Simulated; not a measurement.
# TePt (P-6m2) in the unnamed code: settings compared

Aim: see how the results for TePt move with the level of theory and the settings. Levels: HSE06, HSE03, HSEsol. Tasks: single point, relaxation of cell and atoms.

Program: the unnamed code. These are calculated values, not measurements. Logs are shortened: lines on timing, memory, paths and dates and some standing lists are left out, and cuts for length are marked.

### Step 1. The structure

The structure is hexagonal, space group P-6m2 (No. 187). Conventional cell: a = 3.955 Å, b = 3.955 Å, c = 3.860 Å, α = 90.00°, β = 90.00°, γ = 120.00°. Around Pt (site symmetry -6m2) lie 6 Te at 2.99 Å. Te (site symmetry -6m2) is surrounded by 6 Pt at 2.99 Å.

Measurements of this composition are mostly on another form, of space group No. 166.

### Step 2. Single point, HSE06, spin-orbit coupling, no magnetisation

Contents of input:

```
crystal:
  lattice:
    - [3.95487585, 0.0, 0.0]
    - [-1.97743793, 3.42502296, 0.0]
    - [0.0, 0.0, 3.85976289]
  atoms:
    - { symbol: Pt, position: [0.0, 0.0, 0.0] }
    - { symbol: Te, position: [0.6666666667, 0.3333333333, 0.5] }
hamiltonian:
  xc: hse06
  pseudopotentials: { kind: paw_fr }
magnetization:
  noncollinear: true
  spin_orbit: true
kpoints:
  mp_grid: { grid: [4, 4, 3] }
scf:
  occupations: { method: fermi_dirac, width: 0.05 }
output:
  forces: true
  stress: true
  eigenvalues: true
```

Potentials or basis: unnamed-code PAW.

Standard output:

```text
Warning: output.stress: scf.convergence.dr2_threshold = 1e-7 eV (the SCF's general default) is looser than the 2e-10 eV advised for a printed stress (1e-10 eV for each atom of the cell: 2). What an SCF threshold leaves in a stress goes as its square root, and in the free energy as the threshold itself, and one threshold admits the most on a small cell: of the crystals measured, under no hybrid functional and no lock of the moments, on runs that ended without the residual-converged pass, on stresses that held no estimate of that error, the worst erred by over 100 MPa in a component at 1e-7 eV an atom and by under 5 at 1e-10. Set scf.convergence.dr2_threshold to 2e-10 eV or tighter. The threshold is an SCF's pass mark: one that does not reach it within its budget of iterations ends unconverged, or closes short of it on a stop that the run arms, and scf.convergence.dr2_threshold's page says what that costs each kind of run
Warning: output.stress: scf.exx.energy_threshold = 1e-6 eV is looser than the 2e-8 eV advised for a stress under a hybrid functional (1e-8 eV for each atom of the cell: 2). Every SCF of the exchange loop can meet its threshold on dr2 while the loop round them stops early: no threshold on dr2 bounds what that leaves in the stress. Set scf.exx.energy_threshold to 2e-8 eV or tighter. The threshold is the loop's pass mark: a loop that does not reach it within its budget of cycles ends unconverged, and scf.exx.energy_threshold's page has the law
GPUs: using 1 of 1 available (devices: 1).
Engine: dft, x86_64-unknown-linux-gnu
Pseudopotentials: kind: paw_fr
Pseudopotential: Pt, paw_fr, valence charge 18, recommended cutoff 420 eV (normal), Pt.paw#standard-fr
Pseudopotential: Te, paw_fr, valence charge 16, recommended cutoff 420 eV (normal), Te.paw#standard-fr
Functional definition: HSE06
  parameter a = 0.25
  parameter omega = 0.11/bohr
  exchange = pbe_x - a*pbe_x_sr(omega) + a*exact_x_sr(omega)
  correlation = pbe_c
non-collinear run that drives no moment, with spin-orbit: no starting moment large enough to seed its density (crystal.atoms[].spin), no starting occupations that ask for one, no magnetisation constraint and no magnetic field, so the semilocal B_xc is pinned to zero
device memory: the entry about to start is reckoned to put 1.1 GiB on a device that reports 44.6 GiB free (of which the cap on the GPU budget leaves the run 18.0 GiB)
GPU FFT provider: cuFFT
GPU libraries: cuBLAS 13.8.2, cuFFT 12.4.0, cuSOLVER 12.3.4
Crystal: 2 atoms, lattice volume = 52.283 Å³
Basis set: ecut = 420 eV, 1057 PW (Γ), exchange–correlation on 54×54×54 points (8 copies of the dense FFT grid, shifted against one another)
Bands: 42, of which v1, the nominal top of the filled ones, is band 34 counted from 1 (33 counted from 0)
Symmetry: 12 space group operations + 12 with time reversal
Magnetic group: BNS 187.210 (UNI 1440), of the structure as read, at distance tolerance 3.7e-5 Å
k-points: 8 of 48 (time reversal used)
Projection manifold: j_resolved (fully-relativistic pseudo-atomic orbitals)
Non-local potential: Pt, projectors of the file, l = 0: 3, l = 1: 4, l = 2: 4, l = 3: 2
Non-local potential: Te, projectors of the file, l = 0: 2, l = 1: 4, l = 2: 4, l = 3: 4
PAW form: soft (Blöchl's): semilocal exchange-correlation on the pseudo side does not see the compensation charge
PAW frozen core: Pt, regenerated for the run's functional, and the local potential with it (the file was generated under x = pbe(κ = 0.804, μ = 0.2195149727645171), c = pbe(β = 0.06672455060314922))
PAW frozen core: Te, regenerated for the run's functional, and the local potential with it (the file was generated under x = pbe(κ = 0.804, μ = 0.2195149727645171), c = pbe(β = 0.06672455060314922))
PAW one-centre angular grid: Pt, 590 points (default); XC on 96 Gauss nodes
PAW one-centre angular grid: Te, 590 points (default); XC on 96 Gauss nodes
Initial density: superposition of atomic densities (chi_scale 0.1, normalization cell, long waves kept (reshape's long-wave potential 0.00 eV rms))
Initial wavefunctions: pseudopotential atomic-orbital guess
GPU buffer pool allocated for 19683 grid points (all kernels)
GPU transforms: local potential and band sums: pruned to the plane-wave sphere, on 25×27×25
Functional: x = pbe(κ = 0.804, μ = 0.2195149727645171), c = pbe(β = 0.06672455060314922), warm-up for x = pbe(κ = 0.804, μ = 0.2195149727645171) + 0.25 (exact − pbe) at short range (hse, ω = 0.20786987370883472 Å⁻¹), c = pbe(β = 0.06672455060314922); HSE06 as pw.x's `hse` composes it (authors' and Libxc's form: `xc: wpbeh`)
SCF iter   1: F=—  HF=-19540.109819 eV  |F-HF|=—  |Δ(HF+E_count)|=         —  Δρ=5.23e-2  dr2=1.77e0  dr2_m=0.00e0 (ungated)  ethr=1.00e-1  |M|=0.00e0 ∫|m|=0.00e0 μB  |m|>n=0.0e0 m-floor=0.0e0 τ_xc=0.0e0  β_m=0.30  ⟨swp⟩=5.2  Hψ=1102  notcnv=0
preconditioner: auto → none  [insulator: Δε(μ)=0.362 eV  Ē_g=7.506 eV  σ=0.050 eV  W_gap=0.58  n_scr=20 (ndim 8)  ℏωp=20.5 eV  f_vac=0.006  D(μ)=1.83/eV (n_scr^D=20)]
SCF iter   2: F=—  HF=-19539.877790 eV  |F-HF|=—  |Δ(HF+E_count)|=   2.32e-1  Δρ=2.14e-2  dr2=4.02e-1  dr2_m=0.00e0 (ungated)  ethr=5.20e-3  |M|=0.00e0 ∫|m|=0.00e0 μB  |m|>n=0.0e0 m-floor=0.0e0 τ_xc=0.0e0  β_m=0.26  ⟨swp⟩=3.4  Hψ=844  notcnv=0
[... 33 lines left out ...]
Projection manifold: j_resolved (fully-relativistic pseudo-atomic orbitals)
GPU buffer pool allocated for 19683 grid points (all kernels)
GPU transforms: local potential and band sums: pruned to the plane-wave sphere, on 25×27×25
Exchange kernel: α = 0.2500, screened, ω = 0.2079 Å⁻¹, Wigner–Seitz truncation, v(0) = 1007.6530 eV·Å³, q-mesh 4×4×3, nearest image of the exchange supercell L = 11.58 Å, pair-density grid 20×20×18, without the augmentation charges, whose exchange is taken in its separable form by FFT convolution over the k-point mesh (sized by the pseudopotential files, 24×24×27 at the most), smooth part of the exact exchange by density-matrix convolution in up to 1.93 GiB of GPU memory as planned if the GPU has room (build and FFT work areas not counted)
Frozen-core exchange: fock
SCF iter   1: F=—  HF=-19518.574638 eV  |F-HF|=—  |Δ(HF+E_count)|=         —  Δρ=8.47e-5  dr2=2.29e-6  dr2_m=0.00e0 (ungated)  ethr=1.04e-6  |M|=0.00e0 ∫|m|=0.00e0 μB  |m|>n=0.0e0 m-floor=0.0e0 τ_xc=0.0e0  β_m=0.30  ⟨swp⟩=5.0  Hψ=758  notcnv=0
preconditioner: auto → none  [insulator: Δε(μ)=0.601 eV  Ē_g=8.914 eV  σ=0.050 eV  W_gap=0.50  n_scr=20 (ndim 8)  ℏωp=20.5 eV  f_vac=0.001  D(μ)=1.26/eV (n_scr^D=8)]
SCF iter   2: F=—  HF=-19518.574639 eV  |F-HF|=—  |Δ(HF+E_count)|=   1.12e-6  Δρ=6.71e-5  dr2=9.67e-7  dr2_m=0.00e0 (ungated)  ethr=5.75e-9  |M|=0.00e0 ∫|m|=0.00e0 μB  |m|>n=0.0e0 m-floor=0.0e0 τ_xc=0.0e0  β_m=0.44  ⟨swp⟩=4.0  Hψ=840  notcnv=0
SCF iter   3: F=—  HF=-19518.574639 eV  |F-HF|=—  |Δ(HF+E_count)|=   2.52e-7  Δρ=2.09e-5  dr2=5.57e-8  dr2_m=0.00e0 (ungated)  ethr=2.77e-9  |M|=0.00e0 ∫|m|=0.00e0 μB  |m|>n=0.0e0 m-floor=0.0e0 τ_xc=0.0e0  β_m=0.48  ⟨swp⟩=4.5  Hψ=732  notcnv=0
SCF iter   4: F=-19518.574639 eV  HF=-19518.574639 eV  |F-HF|=4.46e-9  |Δ(HF+E_count)|=   2.90e-9  Δρ=6.68e-6  dr2=8.39e-9  dr2_m=0.00e0 (ungated)  ethr=1.44e-10  |M|=0.00e0 ∫|m|=0.00e0 μB  |m|>n=0.0e0 m-floor=0.0e0 τ_xc=0.0e0  ⟨swp⟩=5.0  Hψ=950  notcnv=0  defer=2
SCF 3 converged in 4 iterations: F = -19518.574639 eV  dr2 = 8.39e-9
  Residual-converged pass: ⟨swp⟩=2.6  Hψ=618  notcnv=0  max |occ|·‖R‖ = 2.4e-6 eV (tolerance 2.4e-6 eV)  dr2=8.37e-9  dr2_m=0.00e0 (ungated)  dr2_onsite=5.64e-10  max |Δocc| = 2.6e-13
hybrid outer 2: dexx = +2.161e-6 eV, tail = 4.80e-8 eV, Δε = 3.14e-3 eV (about 1.17e-4 eV left of the loop's levels)
hybrid SCF converged: 2 outer / 9 inner (+10 warm-up), last move |dexx| = 2.16e-6 eV, tail = 4.80e-8 eV
Magnetization: |M| = 0.0000 μB,  M = (+0.0000, +0.0000, +0.0000) μB
Absolute magnetization: 0.0000 μB (∫|m|)
  site 0: m = (+0.0000, +0.0000, +0.0000) μB, |m| = 0.0000 μB  (R = 1.23 Å)
  site 1: m = (+0.0000, +0.0000, +0.0000) μB, |m| = 0.0000 μB  (R = 1.23 Å)
Free energy (F): -19518.574639 eV
Frozen-core exchange: fock
Harris-Foulkes:  -19518.574639 eV  (|F-HF|=4.46e-9)
Internal energy: -19518.565755 eV  (E = F + TS)
E sigma→0 (E₀):  -19518.570197 eV
Entropy (-TS):   -0.008884 eV (-4.442 meV/atom)
Fermi energy:    11.978712 eV
--- Per-component energies (eV) ---
  E_band       = -610.996106
  E_kinetic    = 814.552845
  E_local      = -3283.692864  (includes V_loc(G=0)·N_el)
  E_nonlocal   = -119.554107
  E_hartree    = 1560.933959
  E_xc         = -306.113433
  E_vxc        = -319.924096  (∫ρ·V_xc dr)
  E_exx        = -108.270388  (= α·E_x^exact, valence–valence)
  E_paw        = -14093.597154  (= ΣΔE_a)
  E_vpaw       = -607.709205  (= ΣTr[D̂ρ^β])
  E_aug_tail   = -0.000000  (compensation charges beyond the density's cutoff)
  E_ewald      = -3980.648699
  E_core_change = -2.175915  (= ΣΔE_core)
  E_smearing   = -0.008884  (= −TS)
  E_closure    = 0.000000  (closes the sum)
  Σ components = -19518.574639   (vs F -19518.574639, Δ=0.00e0)
--- Forces (eV/Å), atoms counted from 1 ---
  atom   1  Pt     0.00000000    -0.00000000     0.00000000
  atom   2  Te    -0.00000000     0.00000000     0.00000000
  max |Σ_I F_I| component: 9.25e-17 eV/Å
--- Stress (GPa, compression-positive) ---
      -11.343955      -0.000000       0.000000
       -0.000000     -11.343955       0.000000
        0.000000       0.000000     -20.252736
  P = ⅓ Tr σ = -14.3135 GPa (-143.135 kbar)
--- Band table (eV; the first three rows and the last of 8) ---
  k-point 0: bands = ["-89.8827", "-89.8827", "-54.1347", "-54.1347", "-38.9705", "-38.9705", "-38.8647", "-38.8647", "-29.3359", "-29.3359", "-29.3238", "-29.3238", "-27.8384", "-27.8384", "-27.8292", "-27.8292", "-27.8237", "-27.8237", "-2.1841", "-2.1841", "7.3800", "7.3800", "7.4624", "7.4624", "8.0801", "8.0801", "9.1490", "9.1490", "9.7028", "9.7028", "10.0635", "10.0635", "12.7628", "12.7628", "12.8471", "12.8471", "12.9657", "12.9657", "18.5178", "18.5178", "18.7319", "18.7319"]
  k-point 1: bands = ["-89.8827", "-89.8827", "-54.1349", "-54.1349", "-38.9740", "-38.9740", "-38.8641", "-38.8637", "-29.3348", "-29.3348", "-29.3244", "-29.3239", "-27.8353", "-27.8353", "-27.8306", "-27.8301", "-27.8238", "-27.8238", "-1.4176", "-1.4176", "5.4871", "5.4871", "7.5113", "7.6221", "7.6221", "7.8201", "8.7344", "8.9365", "8.9365", "9.2891", "9.4970", "9.4970", "12.6245", "12.6245", "13.2082", "13.5550", "16.1533", "16.1533", "19.2948", "19.2948", "19.8597", "19.8597"]
  k-point 2: bands = ["-89.8827", "-89.8827", "-54.1346", "-54.1346", "-38.9709", "-38.9709", "-38.8659", "-38.8659", "-29.3357", "-29.3357", "-29.3230", "-29.3230", "-27.8377", "-27.8377", "-27.8294", "-27.8294", "-27.8221", "-27.8221", "-1.6206", "-1.6206", "6.5190", "6.5190", "7.5480", "7.5480", "7.8494", "7.8494", "8.6269", "8.6269", "9.4045", "9.4045", "10.2518", "10.2518", "11.3785", "11.3785", "12.2958", "12.2958", "14.7200", "14.7200", "18.1130", "18.1130", "20.0306", "20.0306"]
  k-point 7: bands = ["-89.8827", "-89.8827", "-54.1345", "-54.1343", "-38.9744", "-38.9733", "-38.8675", "-38.8670", "-29.3345", "-29.3342", "-29.3222", "-29.3221", "-27.8342", "-27.8338", "-27.8312", "-27.8311", "-27.8205", "-27.8203", "-0.4962", "-0.4750", "6.3286", "6.3697", "6.3798", "6.5266", "7.0675", "7.4289", "8.2678", "8.7431", "9.4793", "9.5725", "9.8443", "10.4311", "10.7108", "10.8435", "11.9792", "12.3552", "13.8524", "13.9160", "16.5572", "16.9969", "19.6031", "19.7333"]
```

It took 30 s on 1 × NVIDIA H100 80GB HBM3 with 2 threads of AMD EPYC 7R13 (Zen 3), shared host; peak memory 1.9 GiB.

What came out:

| Quantity | Value |
| --- | --- |
| Free energy | -19518.5746 eV |
| Pressure | -14.3 GPa |
| Band gap on the k mesh | none (metal or under the smearing width) |

Caveat: the k mesh is coarse (spacing up to 0.54 Å⁻¹), so the values aren't converged, least of all with exact exchange; the PAW data sets come from PBE, with cores solved anew for the run's functional, which leaves a small shift of forces and pressure; the thresholds are loose for stress.

[end of part 1 of 2]
